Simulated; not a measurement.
Calculated with an electronic-structure code: Ba₂HN, relaxation

The command:

```bash
dft run input.yaml --threads 2 --pin off --max-ram 4096MiB --backend cpu --events-out ev --progress --plain --runs-dir out
```

Input:

```yaml
crystal:
  lattice:
    - [3.98232, -0.022215, 0.005378]
    - [-2.010399, 3.460616, -0.02417]
    - [0.021951, -2.341755, 6.80021]
  atoms:
    - { symbol: "N", position: [0.491187, 0.013184, 0.490058] }
    - { symbol: Ba, position: [0.230614, 0.502956, 0.726327] }
    - { symbol: Ba, position: [0.747894, 0.513178, 0.259546] }
    - { symbol: H, position: [0.987587, 0.997653, 0.007999] }
kpoints:
  mp_grid: { grid: [5, 6, 3], shift: [0.5, 0.0, 0.0] }
magnetization:
  spin_polarized: false
scf:
  occupations: { method: fermi_dirac }
  lower_state_search: "off"
hamiltonian:
  pseudopotentials: { kind: paw }
  xc: pbe
basis:
  ecutwfc: 420
  fft_grid_basis: typed
relax:
  max_steps: 40
  f_tol: 0.03
output:
  forces: true
  stress: true
  eigenvalues: true
  bader: true
  populations: true
  elf: true
  write_potential: true
  volumetric_format: npy
  dos:
    e_range: [-12, 8]
    de: 0.05
    projected: { site_lists: { Ba: [Ba], H: [H], "N": ["N"] } }
  write_density: true
checkpoint:
  read: saved_state
```

Origin of the cell: a strained cell with displaced atoms, so it need not be a known compound.

The smearing width isn't typed, so it takes its default of 0.1 eV.

The saved state is a converged single point of the same cell.

Steps:

| step | ΔF (meV/atom) | max force component (eV/Å) | SCF iterations | step was |
| --- | --- | --- | --- | --- |
| 1 | 0.0 | 0.904 | 5 | accepted |
| 2 | 10.6 | 1.257 | 6 | rejected |
| 3 | -21.1 | 0.076 | 7 | accepted |
| 4 | -21.5 | 0.059 | 5 | accepted |
| 5 | -22.3 | 0.007 | 6 | accepted |

Step 1, with forces in eV/Å:

```xyz
4
Lattice="3.982 -0.022 0.005 -2.010 3.461 -0.024 0.022 -2.342 6.800" Properties=species:S:1:pos:R:3:forces:R:3 pbc="T T T" step=1
N     1.940   -1.113    3.335    0.012   -0.045    0.268
Ba   -0.077    0.035    4.928    0.019   -0.023   -0.904
Ba    1.952    1.152    1.757   -0.013   -0.007    0.835
H     1.927    3.412    0.036   -0.019    0.075   -0.199
```

Step 3, with forces in eV/Å:

```xyz
4
Lattice="3.982 -0.022 0.005 -2.010 3.461 -0.024 0.022 -2.342 6.800" Properties=species:S:1:pos:R:3:forces:R:3 pbc="T T T" step=3
N     1.942   -1.125    3.369    0.003   -0.047    0.013
Ba   -0.071    0.032    4.841    0.026    0.002    0.075
Ba    1.948    1.151    1.844   -0.018    0.001   -0.011
H     1.924    3.427    0.000   -0.010    0.044   -0.076
```

Step 4, with forces in eV/Å:

```xyz
4
Lattice="3.982 -0.022 0.005 -2.010 3.461 -0.024 0.022 -2.342 6.800" Properties=species:S:1:pos:R:3:forces:R:3 pbc="T T T" step=4
N     1.943   -1.129    3.373    0.002   -0.039   -0.010
Ba   -0.069    0.030    4.846    0.022    0.001    0.051
Ba    1.947    1.150    1.844   -0.015    0.001    0.018
H     1.923    3.434   -0.008   -0.009    0.037   -0.059
```

Step 5, with forces in eV/Å:

```xyz
4
Lattice="3.982 -0.022 0.005 -2.010 3.461 -0.024 0.022 -2.342 6.800" Properties=species:S:1:pos:R:3:forces:R:3 pbc="T T T" step=5
N     1.946   -1.148    3.375    0.000   -0.002    0.000
Ba   -0.060    0.021    4.865    0.004   -0.002   -0.002
Ba    1.941    1.143    1.859   -0.004    0.002    0.007
H     1.916    3.469   -0.043   -0.001    0.002   -0.005
```

```yaml
Free_energy_lowered_by: 22.3 meV/atom
Final_pressure: 1.38 GPa
Relaxation_steps_listed: 5
```

Caveats: the SCF threshold is looser than advised for a stress.

The run took 54 s on 2 threads of Arm Neoverse N1 (shared host), peak memory 0.36 GiB, from a saved density.
